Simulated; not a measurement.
The elements of this relaxed trial crystal are hidden behind letters.

```
lattice vectors (Å)
   3.6655    0.0000    0.0000
  -1.8327    3.1744    0.0000
   0.0000    0.0000   13.6258
fractional positions
X 0.0000 0.0000 0.2500
X 0.0000 0.0000 0.7500
X 0.3333 0.6667 0.8959
X 0.6667 0.3333 0.3959
X 0.6667 0.3333 0.1041
X 0.3333 0.6667 0.6041
Z 0.0000 0.0000 0.0000
Z 0.0000 0.0000 0.5000
```

Computed with an electronic-structure code, DFT PBE, scalar-relativistic, plane waves, PAW. The final run on the 8-atom cell used 420 eV, a Γ-centred 12×12×4 mesh, 0.10 eV smearing and no spin polarisation.

| Property | Result |
| --- | --- |
| Space group | P6_3/mmc (No. 194) |
| Conventional cell | a = 3.665 Å, c = 13.626 Å |
| Volume per atom | 19.82 Å³ |
| Density | 5.03 g/cm³ |
| Formation energy | 0.00 eV/atom |
| Gap on the 12×12×4 mesh of the 8-atom cell | 0 eV (a metal) |

Energies are uncorrected and count from the elements' standard states at the same level.

**Question.** X is a p-block element of period 4 and Z is a p-block element of period 3. Which elements are they?

**Answer.** X = Ga, Z = P, so the formula is Ga3P. Density times volume gives a mean mass of 5.03 × 19.82/1.6605 = 60.0 u per atom, and this set has 60.0 u. Among the elements that the hints allow, noble gases aside, only these give it. Ga on a site of symmetry -6m2 has 6 Ga at 2.90 Å, 2 P at 3.41 Å and 6 Ga at 3.67 Å; around Ga on a site of symmetry 3m lie 3 P at 2.55 Å and 3 Ga at 2.90 Å; around P lie 6 Ga at 2.55 Å and 2 Ga at 3.41 Å.

A structure relaxed within its symmetry needn't be a true minimum. Another cell of the same search, in P-4m2, lies 118 meV/atom lower, so this cell isn't the stable form at this level.

Time and hardware: 3 of the runs behind this (PBE cell relaxation; inputs of 4 to 8 atoms) needed 37 s to 2.4 min of wall time each, on one thread of Intel Xeon 6975P-C (Granite Rapids). Launch command: `dft run input.yaml --threads 1 --pin off --max-ram 2560MiB --backend cpu --events-out ev --progress --plain --runs-dir out`. The hosts were shared with other jobs. The program was a development build.
